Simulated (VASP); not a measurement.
Crystal: Ga2SbAs.

```
As Sb Ga
1.0
     2.02699    1.17029    6.62013
    -2.02699    1.17029    6.62013
     0.00000   -2.34057    6.62013
As Sb Ga
1 1 2
Direct
  0.00000 0.00000 0.00000
  0.50000 0.50000 0.50000
  0.62500 0.62500 0.62500
  0.12500 0.12500 0.12500
```

The cell was built by a generator and needn't be a form met in nature.

| Quantity | Value |
| --- | --- |
| Program | VASP 6.6.1 |
| Task | relaxation of cell and atoms |
| Functional | PBE |
| Potentials or basis | VASP PAW PBE potentials, release 64 (As, Sb, Ga_d) |
| Cutoff | 600 eV |
| k mesh | 6 × 6 × 6 |
| Occupations | fermi-dirac, width 0.02 eV |
| Spin | no spin polarisation |

At the start: pressure 9.9 GPa; volume 23.56 Å³/atom.

Where does the relaxation end?

Over 17 steps the energy falls by 120.9 meV/atom and the volume is 26.93 Å³/atom (+14.3 %); space group R3m (No. 160, to 0.05 Å).

Step by step:
| step | energy change (eV) | largest force (eV/Å) | pressure (GPa) | volume (Å³) |
| --- | --- | --- | --- | --- |
| 1 | 0.0000 | 1.3674 | 9.86 | 94.22 |
| 2 | -0.3996 | 0.2832 | -2.94 | 115.41 |
| 3 | -0.4574 | 0.5078 | -0.47 | 108.95 |
| 4 | -0.4572 | 0.5226 | -0.27 | 108.64 |
| 5 | -0.4751 | 0.2804 | -0.04 | 107.96 |
| 6 | -0.4817 | 0.1114 | 0.25 | 107.27 |
| 7 | -0.4817 | 0.1192 | 0.30 | 107.23 |
| 8 | -0.4834 | 0.0590 | -0.09 | 107.98 |
| 9 | -0.4835 | 0.0543 | -0.04 | 107.87 |
| 10 | -0.4835 | 0.0546 | -0.06 | 107.88 |
| 11 | -0.4837 | 0.0259 | 0.01 | 107.79 |
| 12 | -0.4837 | 0.0159 | 0.01 | 107.76 |
| 13 | -0.4837 | 0.0093 | 0.03 | 107.70 |
| 14 | -0.4837 | 0.0058 | -0.03 | 107.73 |
| 15 | -0.4837 | 0.0060 | 0.03 | 107.72 |
| 16 | -0.4837 | 0.0065 | 0.00 | 107.73 |
| 17 | -0.4837 | 0.0039 | 0.00 | 107.72 |

Final structure:
```cif
data_structure
_symmetry_space_group_name_H-M 'P 1'
_symmetry_Int_Tables_number 1
_cell_length_a 7.3342
_cell_length_b 7.3342
_cell_length_c 7.3342
_cell_angle_alpha 33.617
_cell_angle_beta 33.617
_cell_angle_gamma 33.617
_cell_volume 107.72
loop_
_atom_site_label
_atom_site_type_symbol
_atom_site_fract_x
_atom_site_fract_y
_atom_site_fract_z
_atom_site_occupancy
As1 As 0.00007 0.00007 0.00007 1
Sb1 Sb 0.50008 0.50008 0.50008 1
Ga1 Ga 0.62984 0.62984 0.62984 1
Ga2 Ga 0.12001 0.12001 0.12001 1
```

Cost: the PBE cell relaxation behind this (4 atoms in its input) needed 12 min on one MPI rank of Intel Xeon 6975P-C (Granite Rapids). Command: `mpirun -np 1 vasp_std > vasp.out`. The host was shared with other jobs, which can slow a run.
